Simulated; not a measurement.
Level of theory: DFT PBE, scalar-relativistic, plane waves, PAW. Cutoff 420 eV, Γ-centred meshes of about 0.25 Å⁻¹ or finer for metals and 0.3 Å⁻¹ for insulators (2π included), Gaussian smearing. No spin polarisation.

Temperature and zero-point effects are left out.

Two forms of BeCdO₂ were relaxed alike.

A.

```
CELL_PARAMETERS angstrom
5.21112 0.00000 0.00000
0.00000 5.21112 0.00000
0.00000 0.00000 6.49962
ATOMIC_POSITIONS crystal
Be 0.19424 0.19424 0.00000
Be 0.69424 0.30576 0.75000
Be 0.30576 0.69424 0.25000
Be 0.80576 0.80576 0.50000
Cd 0.30383 0.69617 0.75000
Cd 0.19617 0.19617 0.50000
Cd 0.80383 0.80383 0.00000
Cd 0.69617 0.30383 0.25000
O 0.26856 0.37541 0.20057
O 0.37541 0.26856 0.79943
O 0.87541 0.23144 0.95057
O 0.76857 0.12459 0.54943
O 0.23144 0.87541 0.04943
O 0.12459 0.76857 0.45057
O 0.62459 0.73143 0.29943
O 0.73143 0.62459 0.70057
```

B.

```
CELL_PARAMETERS angstrom
5.28980 0.00000 0.00000
0.00000 6.46332 0.00000
0.00000 0.00000 5.07097
ATOMIC_POSITIONS crystal
Be 0.43713 0.62503 0.50309
Be 0.93713 0.87497 0.50309
Be 0.56287 0.37498 0.00309
Be 0.06287 0.12502 0.00309
Cd 0.90901 0.37781 0.49673
Cd 0.59099 0.87781 0.99674
Cd 0.40901 0.12219 0.49673
Cd 0.09099 0.62219 0.99674
O 0.12626 0.67150 0.43410
O 0.52859 0.42426 0.32407
O 0.62626 0.82850 0.43410
O 0.02859 0.07574 0.32407
O 0.87374 0.32850 0.93410
O 0.47141 0.57574 0.82407
O 0.37374 0.17150 0.93410
O 0.97141 0.92426 0.82407
```

Task: Which is lower in energy, and by how much?

Result: B is lower, by 20 meV/atom. A has space group P4_12_12 (No. 92), 11.0 Å³/atom and a gap of 1.40 eV on its mesh; B has Be and Cd ordered on wurtzite sites, space group Pna2_1 (No. 33), 10.8 Å³/atom and a gap of 1.41 eV. In A, Be has 4 O at 1.66–1.70 Å; Cd has 4 O at 2.19–2.28 Å; around O lie 2 Be at 1.66–1.70 Å and 2 Cd at 2.19–2.28 Å. In B, around Be lie 4 O at 1.66–1.71 Å; Cd is surrounded by 4 O at 2.21–2.25 Å; O on its first site has 2 Be at 1.69–1.71 Å and 2 Cd at 2.24–2.25 Å; 1 more site not described. Both come from trial cells of a structure search.

Kohn–Sham gaps at this level usually fall short of measured ones. With atoms moved at random, A and B came back.

Of two of the runs behind this (PBE cell relaxation; inputs of 16 atoms), the shorter took 4.1 min of wall time and the longer 6.9 min, on one thread of Intel Xeon at 2.7 GHz. Launch command: `dft run input.yaml --threads 1 --pin off --max-ram 2560MiB --backend cpu --events-out ev --progress --plain --runs-dir out`. The hosts were shared, and the program was a development build.
